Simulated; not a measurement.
An input:

```yaml
crystal:
  lattice:
    - [2.6721317103, 0.0, 0.0]
    - [-1.3360658552, 2.3141339434, 0.0]
    - [0.0, 0.0, 4.4715659788]
  atoms:
    - { symbol: Pd, position: [0.3333333333, 0.6666666667, 0.25] }
    - { symbol: Pd, position: [0.6666666667, 0.3333333333, 0.75] }
hamiltonian:
  xc: r2scan
  pseudopotentials:
    kind: paw
    paw:
      Pd: "pseudopotentials/Pd.paw"
basis:
  ecutwfc: 500
  fft_grid_basis: typed
kpoints:
  mp_grid: { grid: [15, 15, 8], shift: [0, 0, 0] }
magnetization:
  spin_polarized: false
scf:
  occupations: { method: fermi_dirac, width: 0.1 }
  lower_state_search: "off"
output:
  stress: true
```

and its output:

```
Engine: dft, x86_64-unknown-linux-gnu
Pseudopotentials: kind: paw
Pseudopotential: Pd, paw, valence charge 18, recommended cutoff 500 eV (meta_gga) 
Functional definition: r2SCAN
  parameter k0 = 0.174
  parameter k1 = 0.065
  parameter a1 = 4.9479
  exchange = r2scan_x(k0 = k0, k1 = k1, a1 = a1)
  correlation = r2scan_c
Crystal: 2 atoms, lattice volume = 27.651 Å³
Basis set: ecut = 500 eV, 701 PW (Γ), exchange–correlation on 80×80×144 points (64 copies of the dense FFT grid, shifted against one another)
Bands: 22, of which v1, the nominal top of the filled ones, is band 18 counted from 1 (17 counted from 0)
Symmetry: 24 space group operations
Space group: P63/mmc (ITA 194), of the structure as read, at distance tolerance 3.0e-5 Å
k-points: 135 of 1800
Non-local potential: Pd, projectors of the file, l = 0: 2, l = 1: 2, l = 2: 2, l = 3: 1
PAW form: soft (Blöchl's): semilocal exchange-correlation on the pseudo side does not see the compensation charge
PAW frozen core: Pd, regenerated for the run's functional (the file was generated under x = pbe(κ = 0.804, μ = 0.2195149727645171), c = pbe(β = 0.06672455060314922))
PAW one-centre angular grid: Pd, 590 points (default); XC on 160 Gauss nodes
Initial density: superposition of atomic densities (neutral atoms: chi_scale 0, normalization atom), corrected by the library's trained network
Initial wavefunctions: pseudopotential atomic-orbital guess
Functional: x = r2scan, c = r2scan; τ floored in thin density (d = 2e-4 eV/Å³)
SCF iter   1: F=-13971.320163 eV  HF=-13971.343457 eV  |F-HF|=2.33e-2  |Δ(HF+E_count)|=         —  Δρ=2.09e-2  dr2=8.11e-2  dr2_τ=1.89e-2  ethr=1.77e-3  ⟨swp⟩=5.0  Hψ=13031  notcnv=0
SCF iter   2: F=-13971.351074 eV  HF=-13971.349725 eV  |F-HF|=1.35e-3  |Δ(HF+E_count)|=   6.27e-3  Δρ=9.31e-3  dr2=9.09e-3  dr2_τ=1.89e-3  ethr=2.25e-4  ⟨swp⟩=1.6  Hψ=4965  notcnv=0
SCF iter   3: F=-13971.350801 eV  HF=-13971.351748 eV  |F-HF|=9.47e-4  |Δ(HF+E_count)|=   2.02e-3  Δρ=4.02e-3  dr2=3.26e-3  dr2_τ=1.63e-4  ethr=2.52e-5  ⟨swp⟩=1.0  Hψ=3510  notcnv=0
SCF iter   4: F=-13971.351543 eV  HF=-13971.351516 eV  |F-HF|=2.73e-5  |Δ(HF+E_count)|=   2.32e-4  Δρ=8.46e-4  dr2=1.73e-4  dr2_τ=7.15e-6  ethr=9.05e-6  ⟨swp⟩=2.5  Hψ=4939  notcnv=0
SCF iter   5: F=-13971.351598 eV  HF=-13971.351593 eV  |F-HF|=5.15e-6  |Δ(HF+E_count)|=   7.72e-5  Δρ=2.58e-4  dr2=1.03e-5  dr2_τ=8.60e-7  ethr=4.79e-7  ⟨swp⟩=2.0  Hψ=5421  notcnv=0
SCF iter   6: F=-13971.351606 eV  HF=-13971.351605 eV  |F-HF|=1.01e-6  |Δ(HF+E_count)|=   1.24e-5  Δρ=6.43e-5  dr2=8.09e-7  dr2_τ=3.08e-8  ethr=2.86e-8  ⟨swp⟩=2.0  Hψ=4100  notcnv=0
SCF iter   7: F=-13971.351607 eV  HF=-13971.351607 eV  |F-HF|=1.02e-7  |Δ(HF+E_count)|=   1.37e-6  Δρ=1.92e-5  dr2=7.03e-8  dr2_τ=2.88e-9  ethr=2.78e-10  ⟨swp⟩=4.5  Hψ=10000  notcnv=0
SCF 1 converged in 7 iterations: F = -13971.351607 eV  dr2 = 7.03e-8
SCF converged after 7 iterations
Free energy (F): -13971.351607 eV
Harris-Foulkes:  -13971.351607 eV  (|F-HF|=1.02e-7)
Internal energy: -13971.230773 eV  (E = F + TS)
E sigma→0 (E₀):  -13971.291190 eV
Entropy (-TS):   -0.120834 eV (-60.417 meV/atom)
Fermi energy:    21.402029 eV
--- Per-component energies (eV) ---
  E_band       = -253.075372
  E_kinetic    = 1034.886632
  E_local      = -3325.695997  (includes V_loc(G=0)·N_el)
  E_nonlocal   = 435.422816
  E_hartree    = 1365.750075
  E_xc         = -322.288930
  E_vxc        = -467.469195  (∫ρ·V_xc dr)
  E_paw        = -7544.545835  (= ΣΔE_a)
  E_vpaw       = -696.020641  (= ΣTr[D̂ρ^β])
  E_aug_tail   = 0.000231  (compensation charges beyond the density's cutoff)
  E_vtau       = 34.290236  (kinetic-family band-sum trace: ∫τ·v_τ [+ j·A + Jᵃ·Aᵃ] dr)
  E_ewald      = -5613.855593
  E_core_change = -0.904173  (= ΣΔE_core)
  E_smearing   = -0.120834  (= −TS)
  E_closure    = 0.000000  (closes the sum)
  Σ components = -13971.351607   (vs F -13971.351607, Δ=0.00e0)
--- Stress (GPa, compression-positive) ---
       19.094256       0.000000       0.000000
        0.000000      19.094256       0.000000
        0.000000       0.000000      18.265750
  P = ⅓ Tr σ = 18.8181 GPa (188.181 kbar)
```

Launched by

```sh
dft run input.yaml --threads 1 --pin off --max-ram 3584MiB --backend cpu --events-out ev --progress --plain --runs-dir out
```

On 1 thread of Intel(R) Xeon(R) Platinum 8259CL CPU @ 2.50GHz (Skylake/Cascade Lake) (shared host) this took about 11 s of wall time and 11 s of CPU time.
